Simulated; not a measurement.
Li₂H₃ polymorphs, one row open

These are results of an electronic-structure code, DFT PBE, scalar-relativistic, plane waves, PAW, not measurements. Settings: cutoff 420 eV, Γ-centred meshes spaced at most about 0.3 Å⁻¹, and about 0.25 Å⁻¹ or finer for metals (2π included), Gaussian smearing. No spin polarisation.

These are static total energies at zero pressure. Rows are sorted by volume; energies count from the lowest form computed. Coordination counts H atoms around Li (those within 1.25 times the shortest such distance or 1.15 times the sum of covalent radii; a plus sign parts nearer from farther groups; a slash parts the counts of unlike sites).

| row | form | source | atoms | coordination | V (Å³/atom) | gap on mesh (eV) | ΔE (meV/atom) |
| --- | --- | --- | --- | --- | --- | --- | --- |
| 1 | Immm | invented | 5 | Li 4+4 | 7.1 | 0 | 131 |
| 2 | P-3m1 | invented | 5 | Li 8 | 7.3 | 0 | ? |
| 3 | Amm2 | invented | 5 | Li 5/8 | 7.4 | 0 | 4 |
| 4 | P4/mbm | invented | 10 | Li 8 | 7.6 | 0 | 168 |
| 5 | Pm | invented | 5 | Li 5+2/6+1 | 8.0 | 0 | 0 |
| 6 | Pn-3m | invented | 10 | Li 6 | 8.5 | 0 | 198 |

The cell of row 2:

```cif
data_structure
_symmetry_space_group_name_H-M 'P 1'
_symmetry_Int_Tables_number 1
_cell_length_a 3.2705
_cell_length_b 3.2705
_cell_length_c 3.9483
_cell_angle_alpha 90.000
_cell_angle_beta 90.000
_cell_angle_gamma 120.000
_cell_volume 36.57
loop_
_atom_site_label
_atom_site_type_symbol
_atom_site_fract_x
_atom_site_fract_y
_atom_site_fract_z
_atom_site_occupancy
Li1 Li 0.33333 0.66667 0.22730 1
Li2 Li 0.66667 0.33333 0.77270 1
H1 H 0.00000 0.00000 0.00000 1
H2 H 0.33333 0.66667 0.73103 1
H3 H 0.66667 0.33333 0.26897 1
```

Question: Estimate the missing energy, and say where the row ranks.

Answer: 49 meV/atom, which puts it above row 3 and below row 1. Counting H atoms around Li, row 2 has Li 8 and the lowest form (row 5) has Li 5+2/6+1.

An observed structure of this formula, if there is one, may be missing.

With hydrogen, zero-point motion can shift such differences by 10 meV/atom or more. Cells relaxed within their symmetry can be saddle points. Some structure types and database cells were kept out of the candidates from the start, so a known form may be missing.
